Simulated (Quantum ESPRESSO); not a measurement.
Slab: Ni2C, a slab with vacuum.

```xyz
6
Lattice="2.4920 0.0000 0.0000 -1.2460 2.1581 0.0000 0.0000 0.0000 21.0520" Properties=species:S:1:pos:R:3 pbc="T T T"
Ni    0.0000    0.0000    6.5000
Ni    0.0000    1.4388    8.5340
Ni    1.2460    0.7194   10.5680
Ni    0.0000    0.0000   12.6020
C     0.0000    0.0000   14.5520
C     0.0000    1.4388   14.5520
```

The cell was built by a generator and needn't be a form met in nature.

Base run:

* Program: Quantum ESPRESSO 7.5
* Functional: LDA
* Potentials or basis: PseudoDojo 0.4.1 SR LDA standard
* Cutoff: 1333 eV
* Density cutoff: 5333 eV
* k mesh: 10 × 10 × 1
* Occupations: cold, width 0.15 eV
* Spin: collinear spin, ferromagnetic start
* Starting moments: [1.0, 1.0, 1.0, 1.0, 0.0, 0.0] μB

Its results: band gap on the k mesh none (metal or under the smearing width); net moment 2.43 μB per cell; site moments Ni +0.66, +0.70, +0.64, +0.47; C -0.01, +0.02 μB; largest force 0.966 eV/Å.

Q: The run is repeated on the same cell with these changes: functional from LDA to optB86b-vdW; potentials or basis from PseudoDojo 0.4.1 SR LDA standard to SSSP 1.3 efficiency PBE; cutoff from 1333 eV to 748 eV; density cutoff from 5333 eV to 5987 eV. What comes out?

A: Band gap on the k mesh none (metal or under the smearing width); net moment 2.58 μB per cell; site moments Ni +0.73, +0.75, +0.69, +0.50; C -0.01, +0.03 μB; largest force 1.143 eV/Å.

Caveats: the potentials were made for another functional, which shifts forces and pressure (some runs).

Wall time of the runs with 6 atoms in the input: LDA single point, 10 min on one thread of AMD EPYC 7R43 (Zen 3); optB86b-vdW single point, 17 min on one thread of Intel Xeon Platinum 8375C (Ice Lake). Launch command: `OMP_NUM_THREADS=1 pw.x -in pw.in > pw.out`. This isn't a like-for-like benchmark. The hosts were shared, so the times are rough.
